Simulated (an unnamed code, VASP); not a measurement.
## Co in VASP and in the unnamed code

Contents of INCAR:

```
PREC = Accurate
ENCUT = 520
EDIFF = 1E-6
ISMEAR = -1
SIGMA = 0.1
LREAL = F
LASPH = T
NELM = 100
ALGO = Normal
ISIF = 2
LWAVE = F
LCHARG = F
GGA = RP
NBANDS = 10
```

File KPOINTS:

```
Automatic mesh
0
Gamma
  18 18 18
```

POSCAR

```
Co
1.0
   -1.4306122386      1.4306122386      1.4306122386
    1.4306122386     -1.4306122386      1.4306122386
    1.4306122386      1.4306122386     -1.4306122386
Co
1
Direct
    0.0000000000      0.0000000000      0.0000000000
```

Input for the unnamed code:

```yaml
crystal:
  lattice:
    - [-1.4306122386, 1.4306122386, 1.4306122386]
    - [1.4306122386, -1.4306122386, 1.4306122386]
    - [1.4306122386, 1.4306122386, -1.4306122386]
  atoms:
    - { symbol: Co, position: [0.0, 0.0, 0.0] }
hamiltonian:
  xc: rpbe
  pseudopotentials:
    kind: paw
    paw:
      Co: "pseudopotentials/Co.paw"
basis:
  ecutwfc: 420
  fft_grid_basis: typed
kpoints:
  mp_grid: { grid: [18, 18, 18], shift: [0, 0, 0] }
magnetization:
  spin_polarized: false
scf:
  occupations: { method: fermi_dirac, width: 0.1 }
  lower_state_search: "off"
output:
  stress: true
  write_density: true
  write_potential: true
  elf: true
  volumetric_format: npy
```

Alike in both runs: task single point; functional RPBE; k mesh 18 × 18 × 18; occupations fermi-dirac, width 0.1 eV; no spin polarisation.

|  | VASP | unnamed code |
| --- | --- | --- |
| version | VASP 6.6.1 | unnamed code |
| potentials or method | VASP PAW PBE potentials, release 64 (Co) | plane waves (420 eV) with PAW, scalar-relativistic |
| plane-wave cutoff (eV) | 520 | 420 |
| valence electrons in the cell | 9 | 17 |

|  | VASP | unnamed code | unnamed code less VASP |
| --- | --- | --- | --- |
| pressure (GPa) | -14.0 | -13.8 | +0.12 |

With one functional, cell and mesh, what is left measures potentials, basis and numerics. The two sets of potentials don't hold the same shells in valence.

Caveats: the PAW data sets were made with another functional, which shifts forces and pressure a little (VASP); the run has no spin polarisation. Spin polarisation is off, so any magnetic state and its effect on volume and gap are missing.

Run times:

|  | VASP | unnamed code |
| --- | --- | --- |
| wall time | not given | 1.4 s |
| run on | 1 core | 2 threads |
| processor | Intel Xeon Platinum 8259CL (Skylake/Cascade Lake) | Arm Neoverse V1 |
| launch command | `mpirun -np 1 vasp_std > vasp.out` | `dft run input.yaml --threads 2 --pin off --max-ram 5120MiB --backend cpu --events-out ev --progress --plain --runs-dir out` |

Each run was timed once on a host shared with other jobs, which can slow it. A time includes anything else that the run computed. The unnamed code was a development build. These times show the scale of the cost.
